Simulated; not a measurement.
An input:

```yaml
crystal:
  lattice:
    - [4.1027916176, 0.0, 0.0]
    - [0.0, 4.1027916176, 0.0]
    - [0.0, 0.0, 4.1027916176]
  atoms:
    - { symbol: K, position: [0.0, 0.0, 0.0] }
hamiltonian:
  xc: lda
  pseudopotentials:
    kind: paw_fr
    paw:
      K: "pseudopotentials/K.paw"
basis:
  ecutwfc: 420
  fft_grid_basis: typed
kpoints:
  mp_grid: { grid: [8, 8, 8], shift: [0, 0, 0] }
magnetization:
  noncollinear: true
  spin_orbit: true
scf:
  occupations: { method: fermi_dirac, width: 0.1 }
output:
  write_density: true
  write_potential: true
  elf: true
  volumetric_format: npy
```

and its output:

```
Warning: the record states the generating functional pbe (its physics header spells it `PBE`), which answers neither for hamiltonian.xc's functional nor for the lda family's — results may be inconsistent (PPs are generated against a specific XC)
Engine: dft, aarch64-unknown-linux-gnu
Pseudopotentials: kind: paw_fr
Pseudopotential: K, paw_fr, valence charge 9, recommended cutoff 420 eV (normal) 
Functional definition: SPW92
  exchange = slater_x
  correlation = pw_c
non-collinear run that drives no moment, with spin-orbit: no starting moment large enough to seed its density (crystal.atoms[].spin), no starting occupations that ask for one, no magnetisation constraint and no magnetic field, so the semilocal B_xc is pinned to zero
Crystal: 1 atoms, lattice volume = 69.062 Å³
Basis set: ecut = 420 eV, 1357 PW (Γ)
Bands: 18, of which v1, the nominal top of the filled ones, is band 9 counted from 1 (8 counted from 0)
Symmetry: 48 space group operations + 48 with time reversal
Magnetic group: BNS 221.93 (UNI 1595), of the structure as read, at distance tolerance 4.1e-5 Å
k-points: 35 of 512
Projection manifold: j_resolved (fully-relativistic pseudo-atomic orbitals)
Non-local potential: K, projectors of the file, l = 0: 3, l = 1: 4, l = 2: 4
PAW form: soft (Blöchl's): semilocal exchange-correlation on the pseudo side does not see the compensation charge
PAW frozen core: K, regenerated for the run's functional, and the local potential with it (the file was generated under x = pbe(κ = 0.804, μ = 0.2195149727645171), c = pbe(β = 0.06672455060314922))
PAW one-centre angular grid: K, 110 points (default); XC on 64 Gauss nodes
Initial density: superposition of atomic densities (chi_scale 0.1, normalization cell)
Initial wavefunctions: pseudopotential atomic-orbital guess
Functional: x = slater, c = lda
SCF iter   1: F=—  HF=-1496.194323 eV  |F-HF|=—  |Δ(HF+E_count)|=         —  Δρ=5.22e-3  dr2=3.30e-2  dr2_m=0.00e0 (ungated)  ethr=3.10e-3  |M|=0.00e0 ∫|m|=0.00e0 μB  |m|>n=0.0e0 m-floor=0.0e0 τ_xc=0.0e0  β_m=0.30  ⟨swp⟩=6.6  Hψ=1861  notcnv=0  defer=2
SCF iter   2: F=—  HF=-1496.187908 eV  |F-HF|=—  |Δ(HF+E_count)|=   6.42e-3  Δρ=3.83e-3  dr2=2.06e-2  dr2_m=0.00e0 (ungated)  ethr=3.67e-4  |M|=0.00e0 ∫|m|=0.00e0 μB  |m|>n=0.0e0 m-floor=0.0e0 τ_xc=0.0e0  β_m=0.61  ⟨swp⟩=1.1  Hψ=463  notcnv=0  defer=6
SCF iter   3: F=—  HF=-1496.178424 eV  |F-HF|=—  |Δ(HF+E_count)|=   9.48e-3  Δρ=6.22e-4  dr2=7.37e-4  dr2_m=0.00e0 (ungated)  ethr=2.29e-4  |M|=0.00e0 ∫|m|=0.00e0 μB  |m|>n=0.0e0 m-floor=0.0e0 τ_xc=0.0e0  β_m=0.76  ⟨swp⟩=2.9  Hψ=543  notcnv=0  defer=8
SCF iter   4: F=—  HF=-1496.178178 eV  |F-HF|=—  |Δ(HF+E_count)|=   2.45e-4  Δρ=8.26e-5  dr2=2.94e-6  dr2_m=0.00e0 (ungated)  ethr=8.19e-6  |M|=0.00e0 ∫|m|=0.00e0 μB  |m|>n=0.0e0 m-floor=0.0e0 τ_xc=0.0e0  β_m=0.78  ⟨swp⟩=2.0  Hψ=403  notcnv=0  defer=8
SCF iter   5: F=—  HF=-1496.178178 eV  |F-HF|=—  |Δ(HF+E_count)|=   2.02e-7  Δρ=3.89e-6  dr2=2.71e-9  dr2_m=0.00e0 (ungated)  ethr=1.11e-9  |M|=0.00e0 ∫|m|=0.00e0 μB  |m|>n=0.0e0 m-floor=0.0e0 τ_xc=0.0e0  β_m=0.88  ⟨swp⟩=5.9  Hψ=1641  notcnv=0
SCF iter   6: F=-1496.178178 eV  HF=-1496.178178 eV  |F-HF|=2.66e-11  |Δ(HF+E_count)|=   4.40e-9  Δρ=5.08e-7  dr2=7.26e-11  dr2_m=0.00e0 (ungated)  ethr=3.01e-11  |M|=0.00e0 ∫|m|=0.00e0 μB  |m|>n=0.0e0 m-floor=0.0e0 τ_xc=0.0e0  ⟨swp⟩=1.0  Hψ=879  notcnv=0
SCF 1 converged in 6 iterations: F = -1496.178178 eV  dr2 = 7.26e-11
SCF converged after 6 iterations
Magnetization: |M| = 0.0000 μB,  M = (+0.0000, +0.0000, +0.0000) μB
Absolute magnetization: 0.0000 μB (∫|m|)
  site 0: m = (+0.0000, +0.0000, +0.0000) μB, |m| = 0.0000 μB  (R = 1.69 Å)
Free energy (F): -1496.178178 eV
Harris-Foulkes:  -1496.178178 eV  (|F-HF|=2.66e-11)
Internal energy: -1496.157040 eV  (E = F + TS)
E sigma→0 (E₀):  -1496.167609 eV
Entropy (-TS):   -0.021138 eV (-21.138 meV/atom)
Fermi energy:    1.860746 eV
--- Per-component energies (eV) ---
  E_band       = -142.212502
  E_kinetic    = 251.768495
  E_local      = -755.384462  (includes V_loc(G=0)·N_el)
  E_nonlocal   = 15.844176
  E_hartree    = 268.791413
  E_xc         = -131.347962
  E_vxc        = -161.402136  (∫ρ·V_xc dr)
  E_paw        = -742.783015  (= ΣΔE_a)
  E_vpaw       = -30.621208  (= ΣTr[D̂ρ^β])
  E_aug_tail   = -0.000003  (compensation charges beyond the density's cutoff)
  E_ewald      = -403.303727
  E_core_change = 0.258045  (= ΣΔE_core)
  E_smearing   = -0.021138  (= −TS)
  E_closure    = 0.000000  (closes the sum)
  Σ components = -1496.178178   (vs F -1496.178178, Δ=0.00e0)
--- Band table (eV; the first three rows and the last of 35) ---
  k-point 0: bands = ["-30.1520", "-30.1520", "-13.9493", "-13.9493", "-13.6767", "-13.6767", "-13.6767", "-13.6767", "-0.4116", "-0.4116", "4.6435", "4.6435", "4.6435", "4.6435", "8.1200", "8.1200", "8.1200", "8.1200"]
  k-point 1: bands = ["-30.1507", "-30.1507", "-13.9554", "-13.9554", "-13.6899", "-13.6899", "-13.6749", "-13.6749", "-0.2485", "-0.2485", "4.5354", "4.5354", "4.7182", "4.7182", "7.6328", "7.6328", "7.6396", "7.6396"]
  k-point 2: bands = ["-30.1478", "-30.1478", "-13.9735", "-13.9735", "-13.7177", "-13.7177", "-13.6705", "-13.6705", "0.2240", "0.2240", "3.9973", "3.9973", "4.9162", "4.9162", "7.0636", "7.0636", "7.0686", "7.0686"]
  k-point 34: bands = ["-30.1274", "-30.1274", "-14.0509", "-14.0509", "-13.7832", "-13.7832", "-13.7832", "-13.7832", "4.0930", "4.0930", "4.0930", "4.0930", "4.0946", "4.0946", "6.4797", "6.4797", "6.5686", "6.5686"]
```

Cost: the run behind this needed 4.2 s (wall time) on 2 threads (processor not recorded). The program was a development build.
